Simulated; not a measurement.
# AlIn2As3: the band gap up the ladder of functionals

The task here is to estimate one member of a computed series from the others.

Code: an electronic-structure code. PAW datasets, plane waves. Simulation only: spin-unpolarised, and no claim that this is the phase found in nature.

## Starting point

The cell was relaxed beforehand with r2SCAN.

The symmetry is P3m1 (No. 156, trigonal); a = 4.216 Å, c = 10.337 Å in the conventional setting, 26.52 Å³ an atom. Al has 4 As at 2.45–2.54 Å; In has 4 As at 2.61–2.65 Å; In has 4 As at 2.61–2.63 Å; As has 3 Al at 2.54 Å and 1 In at 2.65 Å; As has 4 In at 2.61–2.63 Å.

As a file:

```
CELL_PARAMETERS angstrom
4.21598 0.00000 0.00000
-2.10799 3.65114 0.00000
0.00000 0.00000 10.33654
ATOMIC_POSITIONS crystal
Al 0.00000 0.00000 0.99979
In 0.66667 0.33333 0.67355
In 0.33333 0.66667 0.32782
As 0.66667 0.33333 0.93004
As 0.33333 0.66667 0.58219
As 0.00000 0.00000 0.23661
```

Set-up of the first run:

Contents of input.yaml:

```yaml
crystal:
  lattice:
    - [4.2159777832, 0.0, 0.0]
    - [-2.1079888916, 3.651143862, 0.0]
    - [0.0, 0.0, 10.3365421811]
  atoms:
    - { symbol: Al, position: [0.0, 0.0, -0.0002088551] }
    - { symbol: In, position: [0.6666666667, 0.3333333333, 0.6735463236] }
    - { symbol: In, position: [0.3333333333, 0.6666666667, 0.3278210467] }
    - { symbol: As, position: [0.6666666667, 0.3333333333, 0.9300434312] }
    - { symbol: As, position: [0.3333333333, 0.6666666667, 0.5821892717] }
    - { symbol: As, position: [0.0, 0.0, 0.2366087818] }
kpoints:
  mp_grid: { grid: [12, 12, 4] }
  band_path:
    path:
      - [[0.0, 0.0, 0.0], [0.5, -4.535314671195e-17, -8.291614100819e-18], [0.3333333333333, 0.3333333333333, -5.52774273388e-18], [0.0, 0.0, 0.0], [-6.852958190033e-35, -1.258129087673e-35, 0.5], [0.5, -4.500828605107e-17, 0.5], [0.3333333333333, 0.3333333333333, 0.5], [-6.852958190033e-35, -1.258129087673e-35, 0.5]]
      - [[0.5, -4.500828605107e-17, 0.5], [0.5, -4.535314671195e-17, -8.291614100819e-18]]
      - [[0.3333333333333, 0.3333333333333, 0.5], [0.3333333333333, 0.3333333333333, -5.52774273388e-18]]
    npoints: 10
hamiltonian:
  xc: pbe
scf:
  occupations: { method: fermi_dirac, width: 0.02 }
  n_extra_bands: 5
output:
  forces: true
  stress: true
  eigenvalues: true
```

Command:

```sh
$ dft run input.yaml --threads 2 --pin off --max-ram 29491MiB --backend cpu --events-out ev --progress --plain --runs-dir out
```

Among the steps run: PBE band path; r2SCAN; Single point with HSE06; PBE+SOC; PBE0 at the same geometry.

One table of the session follows, with a row left open; its other results are not shown here.

| level | gap (eV) |
| --- | --- |
| PBE | 0.21 |
| r2SCAN | 0.69 |
| HSE06 | 0.96 |
| PBE+SOC | 0.10 |
| PBE0 | ? |

**Question.** Estimate the row for PBE0.

**Answer.** gap (eV): 1.54. In the column «gap (eV)» it is the highest.

Meshes: PBE 12×12×4, r2SCAN 12×12×4, HSE06 6×6×2, PBE+SOC 12×12×4, PBE0 6×6×2

In words: The gap runs from 0.10 eV (PBE+SOC) to 1.54 eV (PBE0). Against HSE06, PBE is short by 0.75 eV, at 22 % of it, and r2SCAN 72 %. PBE0 lies 0.57 eV above HSE06, which differs from it by screening the long-range exchange.

To keep in mind: Warnings in the runs' records: stress scf threshold loose, stress exchange threshold loose.

Cost: 5 timed runs behind this (inputs of 6 atoms) took 24 to 69 s of wall time each (median 34 s), on 2 threads of AMD EPYC 7R13 (Zen 3), plus one NVIDIA H100 GPU for 3 of the runs. Of these: PBE band structure, 28 s on 2 threads; r2SCAN single point, 34 s on 2 threads; PBE0 single point, 56 s on one NVIDIA H100 GPU, with 2 threads; HSE06 single point, 69 s on one NVIDIA H100 GPU, with 2 threads. Each time covers all that its run computed. The hosts were shared, and the program was a development build.
